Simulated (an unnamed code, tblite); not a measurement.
## A script for RbMgF3 (GFN2-xTB)

These are simulated results from tblite 0.8.0, not measurements. The cell was built from a prototype and was relaxed with r2SCAN in plane waves (unnamed code). It may be hypothetical. All runs are without spin polarisation.

The symmetry is Pm-3m (No. 221, cubic); a = 4.059 Å in the conventional setting, 13.38 Å³ an atom. Rb has 12 F at 2.87 Å; Mg has 6 F at 2.03 Å; F has 2 Mg at 2.03 Å and 4 Rb at 2.87 Å.

tblite solves periodic systems at the zone centre alone, so the script builds a cluster of 2×2×2 conventional cells (40 atoms), which folds in a coarse mesh of k points.

run.py reads:

```python
import json
from ase import Atoms
from ase.build import make_supercell
from ase.units import Bohr, GPa, Hartree
from tblite.interface import Calculator

atoms = Atoms(['Rb', 'Mg', 'F', 'F', 'F'],
              cell=[[4.05938307, 0.0, 0.0], [0.0, 4.05938307, 0.0], [0.0, 0.0, 4.05938307]],
              scaled_positions=[[0.0, 0.0, 0.0], [0.5, 0.5, 0.5], [0.5, 0.5, 0.0], [0.5, 0.0, 0.5], [0.0, 0.5, 0.5]],
              pbc=True)
cluster = make_supercell(atoms, [[2, 0, 0], [0, 2, 0], [0, 0, 2]])
calc = Calculator('GFN2-xTB', cluster.numbers, cluster.positions / Bohr, lattice=cluster.cell[:] / Bohr, periodic=cluster.pbc)
calc.set('temperature', 0.02 / Hartree)
calc.set('max-iter', 150)
res = calc.singlepoint()
levels = res.get('orbital-energies') * Hartree
nv = round(res.get('orbital-occupations').sum() / 2)
cells = len(cluster) // len(atoms)
out = {'energy_per_cell': res.get('energy') * Hartree / cells, 'homo': levels[nv - 1], 'lumo': levels[nv],
       'stress': (-res.get('virial') * Hartree / cluster.get_volume() / GPa).tolist(), 'charges': res.get('charges')[:len(atoms)].tolist(), 'electrons': 2 * nv / cells}
json.dump(out, open('results.json', 'w'))
for key, value in out.items():
    print(key, value)
```

Command: `python run.py`.

The log:

```
------------------------------------------------------------
  cycle        total energy    energy error   density error
------------------------------------------------------------
      1     -109.2383222069  -1.0934101E+02   4.4838210E-01
      2     -107.2341894180   2.0041328E+00   3.8754050E-01
      3     -110.2055151537  -2.9713257E+00   2.9395819E-01
      4     -115.9500289416  -5.7445138E+00   2.3671202E-01
      5     -111.2257044668   4.7243245E+00   3.0436617E-01
      6     -114.4149883096  -3.1892838E+00   2.1158145E-01
      7     -113.4554369529   9.5955136E-01   2.2578015E-01
      8     -112.9090731883   5.4636376E-01   2.3489847E-01
      9     -118.5876243636  -5.6785512E+00   1.3408601E-01
     10     -116.8944648895   1.6931595E+00   2.0151584E-01
     11     -121.5037244716  -4.6092596E+00   4.7872462E-02
     12     -119.7685379852   1.7351865E+00   1.0901255E-01
     13     -121.5628672906  -1.7943293E+00   4.4403475E-02
     14     -119.0542012302   2.5086661E+00   1.4472428E-01
     15     -120.4289648896  -1.3747637E+00   9.9254129E-02
     16     -119.5020514118   9.2691348E-01   1.2919335E-01
     17     -121.2603927335  -1.7583413E+00   6.8001983E-02
     18     -121.8131401555  -5.5274742E-01   2.4937092E-02
     19     -119.1510126568   2.6621275E+00   1.2431269E-01
     20     -119.5300992231  -3.7908657E-01   1.2914560E-01
     21     -121.8891162487  -2.3590170E+00   8.6874759E-03
     22     -120.8123052845   1.0768110E+00   7.9211934E-02
     23     -121.8693538742  -1.0570486E+00   1.4811936E-02
     24     -121.8507169945   1.8636880E-02   1.9508982E-02
     25     -121.8500576107   6.5938379E-04   1.7839319E-02
     26     -121.8371048008   1.2952810E-02   1.9629323E-02
     27     -121.7834340021   5.3670799E-02   2.6566987E-02
     28     -121.7783888755   5.0451266E-03   2.7074400E-02
     29     -121.8641615534  -8.5772678E-02   1.5279436E-02
     30     -121.9007102828  -3.6548729E-02   2.9309046E-03
     31     -121.9006986554   1.1627383E-05   2.6318387E-03
     32     -121.8889128881   1.1785767E-02   8.9115969E-03
     33     -121.8876299423   1.2829458E-03   9.3606369E-03
     34     -121.9008437021  -1.3213760E-02   1.9450231E-03
     35     -121.9013643314  -5.2062934E-04   7.7518473E-04
     36     -121.9013748910  -1.0559521E-05   5.8096804E-04
     37     -121.9008335544   5.4133652E-04   1.8934080E-03
     38     -121.9006740957   1.5945879E-04   2.0900947E-03
     39     -121.9011396418  -4.6554614E-04   1.2311702E-03
     40     -121.9010987320   4.0909743E-05   1.3262675E-03
     41     -121.9013422915  -2.4355946E-04   5.1425816E-04
     42     -121.9010389336   3.0335788E-04   1.4544053E-03
     43     -121.8999623293   1.0766043E-03   2.9574782E-03
     44     -121.9007186713  -7.5634197E-04   2.0245225E-03
     45     -121.9013019490  -5.8327776E-04   7.1307823E-04
     46     -121.9009097965   3.9215252E-04   1.7086986E-03
     47     -121.9008787315   3.1065014E-05   1.7640240E-03
     48     -121.9009127288  -3.3997330E-05   1.7037301E-03
     49     -121.9006185607   2.9416811E-04   2.1719303E-03
     50     -121.9008504701  -2.3190941E-04   1.8127996E-03
     51     -121.9008759172  -2.5447033E-05   1.7687688E-03
     52     -121.9011232559  -2.4733874E-04   1.2673383E-03
     53     -121.9009029859   2.2027006E-04   1.7213758E-03
     54     -121.9009037805  -7.9461614E-07   1.7202453E-03
     55     -121.9009643817  -6.0601248E-05   1.6083173E-03
     56     -121.9009544874   9.8943466E-06   1.6271058E-03
     57     -121.9009878590  -3.3371588E-05   1.5623378E-03
     58     -121.9009214651   6.6393815E-05   1.6875918E-03
     59     -121.9007941271   1.2733801E-04   1.9054362E-03
     60     -121.9007344303   5.9696796E-05   1.9993294E-03
     61     -121.9007835367  -4.9106317E-05   1.9221804E-03
     62     -121.9007765997   6.9369092E-06   1.9332218E-03
     63     -121.9008831683  -1.0656853E-04   1.7554286E-03
     64     -121.9009035768  -2.0408485E-05   1.7192832E-03
     65     -121.9006310400   2.7253675E-04   2.1527011E-03
     66     -121.9008277086  -1.9666864E-04   1.8504359E-03
     67     -121.9008380557  -1.0347011E-05   1.8332436E-03
     68     -121.9008865355  -4.8479852E-05   1.7498827E-03
     69     -121.9009788483  -9.2312827E-05   1.5787996E-03
     70     -121.9009547869   2.4061443E-05   1.6250671E-03
     71     -121.9007595779   1.9520896E-04   1.9600158E-03
     72     -121.9009500613  -1.9048334E-04   1.6337206E-03
     73     -121.9013815216  -4.3146034E-04   1.5816152E-04
     74     -121.9013829144  -1.3927924E-06   1.1806185E-04
     75     -121.9013700661   1.2848282E-05   3.0229930E-04
     76     -121.9013816967  -1.1630580E-05   1.3894167E-04
     77     -121.9013816453   5.1423015E-08   1.4037137E-04
     78     -121.9013834927  -1.8473931E-06   9.4182276E-05
     79     -121.9013833702   1.2248351E-07   9.5593464E-05
     80     -121.9013821040   1.2661670E-06   1.3142286E-04
     81     -121.9013716377   1.0466286E-05   2.8886881E-04
     82     -121.9013839858  -1.2348036E-05   7.4250201E-05
     83     -121.9013834470   5.3876110E-07   8.9390920E-05
     84     -121.9013763277   7.1192857E-06   2.2863928E-04
     85     -121.9013826565  -6.3287365E-06   1.1530293E-04
     86     -121.9013836514  -9.9488696E-07   8.1896074E-05
     87     -121.9013846639  -1.0125751E-06   1.2203295E-05
     88     -121.9013846662  -2.2630644E-09   1.3829631E-05
------------------------------------------------------------

energy_per_cell -414.6382043820951
homo -15.31824031384333
lumo -14.89246125836979
stress [[-44.327660810841046, -9.598423378949414e-06, -9.598416487491156e-06], [-9.598423382535982e-06, -44.32766510798793, -9.598275183611487e-06], [-9.598416489677885e-06, -9.598275181359736e-06, -44.327665446030025]]
charges [0.3938049551749657, -0.23604151705954313, -0.05258389848977285, -0.05258317727659323, -0.05258217310381097]
electrons 24.0
```

The cycle table is in hartree for the whole cluster, and the lines after it are in eV (the energy for one cell). The printed stress is in GPa and positive in compression, and the pressure is its mean diagonal.

GFN2-xTB gives a gap of 0.43 eV. On the same cell, plane-wave PBE (unnamed code, 6×6×6 k points and the special points) gives a gap of 7.35 eV and r2SCAN a gap of 8.32 eV; on shared hosts these took about 2.2 and 5 core-seconds on the 5-atom cell. Semilocal gaps usually lie below measured ones. xTB was fitted to molecules, so gaps, charges and pressures of solids can be far off, and the gap also depends on the size of the cluster.

The pressure on this cell is -44.3 GPa (positive in compression).

xTB was fitted mostly to molecules, and a small cluster samples few k points, so gaps, pressures and kinks along a curve can be far from a solid's.

The runs are scalar-relativistic, without spin-orbit coupling.
